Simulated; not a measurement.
input.yaml

```yaml
crystal:
  lattice:
    - [4.0915432134, 0.0, 0.0]
    - [-2.0457716067, 3.5433803635, 0.0]
    - [0.0, 0.0, 13.3901556932]
  atoms:
    - { symbol: Sr, position: [0.0, 0.0, 0.0] }
    - { symbol: Sr, position: [1.0, 1.0, 0.5] }
    - { symbol: Sr, position: [0.3333333333, 0.6666666667, 0.25] }
    - { symbol: Sr, position: [0.6666666667, 0.3333333333, 0.75] }
hamiltonian:
  xc: pbe
  pseudopotentials:
    kind: paw
    paw:
      Sr: "pseudopotentials/Sr.paw"
basis:
  ecutwfc: 420
  fft_grid_basis: typed
kpoints:
  mp_grid: { grid: [11, 11, 3], shift: [0, 0, 0] }
magnetization:
  spin_polarized: false
scf:
  occupations: { method: fermi_dirac, width: 0.1 }
output:
  stress: true
```

and its output:

```
Engine: dft, x86_64-unknown-linux-gnu
Pseudopotentials: kind: paw
Pseudopotential: Sr, paw, valence charge 10, recommended cutoff 420 eV (normal) 
Functional definition: PBE
  parameter kappa = 0.804
  parameter beta = 0.06672455060314922
  exchange = pbe_x(kappa = kappa, mu = beta*pi^2/3)
  correlation = pbe_c(beta = beta)
Crystal: 4 atoms, lattice volume = 194.129 Å³
Basis set: ecut = 420 eV, 3813 PW (Γ)
Bands: 24, of which v1, the nominal top of the filled ones, is band 20 counted from 1 (19 counted from 0)
Symmetry: 24 space group operations
Space group: P63/mmc (ITA 194), of the structure as read, at distance tolerance 5.8e-5 Å
k-points: 32 of 363
Non-local potential: Sr, projectors of the file, l = 0: 3, l = 1: 2, l = 2: 2
PAW form: soft (Blöchl's): semilocal exchange-correlation on the pseudo side does not see the compensation charge
PAW one-centre angular grid: Sr, 110 points (default); XC on 64 Gauss nodes
Initial density: superposition of atomic densities (neutral atoms: chi_scale 0, normalization atom), corrected by the library's trained network
Initial wavefunctions: pseudopotential atomic-orbital guess
Functional: x = pbe(κ = 0.804, μ = 0.2195149727645171), c = pbe(β = 0.06672455060314922)
SCF iter   1: F=—  HF=-14176.825312 eV  |F-HF|=—  |Δ(HF+E_count)|=         —  Δρ=1.42e-3  dr2=7.37e-3  ethr=1.77e-3  ⟨swp⟩=10.3  Hψ=9312  notcnv=0
automatic band count: the SCF goes on with 28 bands, as 24 were too few: the levels above may hold too much charge
SCF iter   2: F=—  HF=-14176.826727 eV  |F-HF|=—  |Δ(HF+E_count)|=   1.41e-3  Δρ=9.52e-4  dr2=3.78e-3  ethr=1.84e-5  ⟨swp⟩=2.7  Hψ=1658  notcnv=0
SCF iter   3: F=—  HF=-14176.826586 eV  |F-HF|=—  |Δ(HF+E_count)|=   1.41e-4  Δρ=2.95e-4  dr2=2.39e-4  ethr=9.46e-6  ⟨swp⟩=1.3  Hψ=918  notcnv=0
SCF iter   4: F=—  HF=-14176.826514 eV  |F-HF|=—  |Δ(HF+E_count)|=   7.22e-5  Δρ=1.35e-4  dr2=1.35e-5  ethr=5.99e-7  ⟨swp⟩=2.0  Hψ=972  notcnv=0
SCF iter   5: F=—  HF=-14176.826595 eV  |F-HF|=—  |Δ(HF+E_count)|=   8.16e-5  Δρ=1.96e-5  dr2=5.22e-7  ethr=3.38e-8  ⟨swp⟩=3.0  Hψ=1681  notcnv=0
SCF iter   6: F=-14176.826595 eV  HF=-14176.826595 eV  |F-HF|=1.10e-8  |Δ(HF+E_count)|=   1.92e-7  Δρ=4.31e-6  dr2=4.68e-8  ethr=2.50e-10  ⟨swp⟩=5.0  Hψ=3238  notcnv=0
SCF 1 converged in 6 iterations: F = -14176.826595 eV  dr2 = 4.68e-8
SCF converged after 6 iterations
Free energy (F): -14176.826595 eV
Harris-Foulkes:  -14176.826595 eV  (|F-HF|=1.10e-8)
Internal energy: -14176.660229 eV  (E = F + TS)
E sigma→0 (E₀):  -14176.743412 eV
Entropy (-TS):   -0.166367 eV (-41.592 meV/atom)
Fermi energy:    5.973519 eV
--- Per-component energies (eV) ---
  E_band       = -501.047228
  E_kinetic    = 970.827152
  E_local      = -2944.777561  (includes V_loc(G=0)·N_el)
  E_nonlocal   = 811.768667
  E_hartree    = 731.990073
  E_xc         = -687.171023
  E_vxc        = -640.062726  (∫ρ·V_xc dr)
  E_paw        = -10778.941850  (= ΣΔE_a)
  E_vpaw       = -162.790071  (= ΣTr[D̂ρ^β])
  E_aug_tail   = -0.000004  (compensation charges beyond the density's cutoff)
  E_ewald      = -2280.355683
  E_smearing   = -0.166367  (= −TS)
  E_closure    = -0.000000  (closes the sum)
  Σ components = -14176.826595   (vs F -14176.826595, Δ=0.00e0)
--- Stress (GPa, compression-positive) ---
        1.827791       0.000000       0.000000
        0.000000       1.827791       0.000000
        0.000000       0.000000       1.841488
  P = ⅓ Tr σ = 1.8324 GPa (18.324 kbar)
```

The PBE equation of state behind this (4 atoms in its input) took 12 s on one thread (processor not recorded). The program was a development build.
